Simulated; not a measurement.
# Si: start and end of a relaxation

The cell of Si is invented: random cell by space group and Wyckoff sites (Fmmm, No. 69). Its size is a rough estimate.

start.cif

```cif
data_structure
_symmetry_space_group_name_H-M 'P 1'
_symmetry_Int_Tables_number 1
_cell_length_a 3.4530
_cell_length_b 3.1493
_cell_length_c 2.9369
_cell_angle_alpha 69.028
_cell_angle_beta 58.390
_cell_angle_gamma 52.581
_cell_volume 21.57
loop_
_atom_site_label
_atom_site_type_symbol
_atom_site_fract_x
_atom_site_fract_y
_atom_site_fract_z
_atom_site_occupancy
Si1 Si 0.00000 0.00000 0.00000 1
```

The calculation used an electronic-structure code, DFT PBE, scalar-relativistic, plane waves, PAW. Cutoff 420 eV, Gaussian smearing, Γ-centred meshes. Cell and atoms relax first on a coarse mesh and then on a finer one. In between, the cell is made exact in the group found at 0.06 Å. In metals the finer mesh still leaves noise of several meV/atom or more. The steps can't lower the symmetry of their start. No spin polarisation.

end.cif

```cif
data_structure
_symmetry_space_group_name_H-M 'P 1'
_symmetry_Int_Tables_number 1
_cell_length_a 2.9846
_cell_length_b 2.7026
_cell_length_c 2.6414
_cell_angle_alpha 67.893
_cell_angle_beta 57.028
_cell_angle_gamma 55.079
_cell_volume 14.59
loop_
_atom_site_label
_atom_site_type_symbol
_atom_site_fract_x
_atom_site_fract_y
_atom_site_fract_z
_atom_site_occupancy
Si1 Si 0.00000 0.00000 0.00000 1
```

The symmetry stays Fmmm (No. 69). At a tolerance of 0.15 Å it has I4/mmm, and so small a departure can be an unfinished slide or mesh noise. The volume per atom shrinks by 32.3 %, from 21.6 to 14.6 Å³. The shortest distance goes from 2.94 Å (Si–Si) to 2.64 Å (Si–Si). The energy falls by about 0.44 eV/atom (the start's value is from the coarse mesh).

```
Volume per atom                             : 14.59 Å³
Density                                     : 3.20 g/cm³
Energy over the standard state              : +0.51 eV/atom
Gap on the 24×24×24 mesh of the 1-atom cell : 0 eV (a metal)
```

Energies count from the standard state of Si at the same level. It lies above the standard state, so it could only be metastable.

The last run used Gaussian smearing of 0.10 eV. Symmetry constrained the relaxation, so the result can be a saddle point. In all, the 3 runs took 10 min on 1 thread of Intel(R) Xeon(R) Processor @ 2.50GHz (Skylake/Cascade Lake), with other jobs on the host.
